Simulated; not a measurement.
# Sb started on a Ba site and Sb started on a Ba site, 5.91 Å apart on the ideal sites in cubic perovskite BaZrO3, 40 atoms, charge 0

All numbers come from an electronic-structure code (PAW, plane waves, no spin–orbit coupling) at the single k point (¼, ¼, ¼) without its symmetry partners. The atoms were relaxed with PBEsol in a fixed cell; other functionals are single points on those atoms unless said otherwise. The valence top and gap of the host come from its small cell on a dense mesh, with the band extrema sought between the mesh points, lined up by the mean potential, PBEsol gap 3.17 eV, HSE06 gap 4.74 eV, r²SCAN gap 3.78 eV.

Cell: a = 8.362 Å, b = 8.362 Å, c = 8.362 Å, α = 90.00°, β = 90.00°, γ = 90.00°.

Nearest atoms after relaxation, from the placed atom (for vacancies from the middle of the vacant sites): O at 2.15 Å, O at 2.23 Å, O at 2.94 Å, O at 3.09 Å, O at 3.12 Å, O at 3.17 Å, Zr at 3.18 Å, Zr at 3.18 Å.

Chemical potentials μ are those of reference phases of the elements at zero temperature by the same functional (the usual solids, diamond for C, grey Sn, and the molecules H2, N2, O2, F2, Cl2, Br2 and S8).

```csv
functional,E(defect) − E(host) − Σ nμ + q·E_VBM (eV),monopole (eV),alignment (eV),formation energy at E_F = VBM (eV),moment (μB),"wall time, shared host"
PBEsol,11.90,0.00,0.00,11.90,0 (no spin),21 s on NVIDIA GB300 (relaxation)
```

Problem. Estimate the formation energy and moment that HSE06 gives on these atoms.

Solution. 12.73 eV at E_F = VBM, moment 0 (no spin). r²SCAN gives 13.05 eV.

HSE06 one-electron levels near the gap (the ten most localised at most), from the host's valence top:

| level (eV) | spin | filling | atoms sharing it | element of the atom with most weight |
| --- | --- | --- | --- | --- |
| -0.22 | both | 2.00 | 13.5 | spread |
| 2.46 | both | 2.00 | 4.1 | Sb |
| 4.98 | both | 0.00 | 15.2 | spread |

r²SCAN one-electron levels near the gap (the ten most localised at most), from the host's valence top:

| level (eV) | spin | filling | atoms sharing it | element of the atom with most weight |
| --- | --- | --- | --- | --- |
| -0.25 | both | 2.00 | 10.5 | O |
| 2.09 | both | 2.00 | 4.3 | Sb |
| 3.98 | both | 0.00 | 17.2 | spread |
| 4.05 | both | 0.00 | 14.5 | spread |

All elements are taken at their own reference at once; growth conditions shift these energies, within the limits that competing phases set.

The ideal cubic host may itself distort, and that gain is in these energies.

One k point and a cell of this size can leave errors of several tenths of an eV in such numbers.
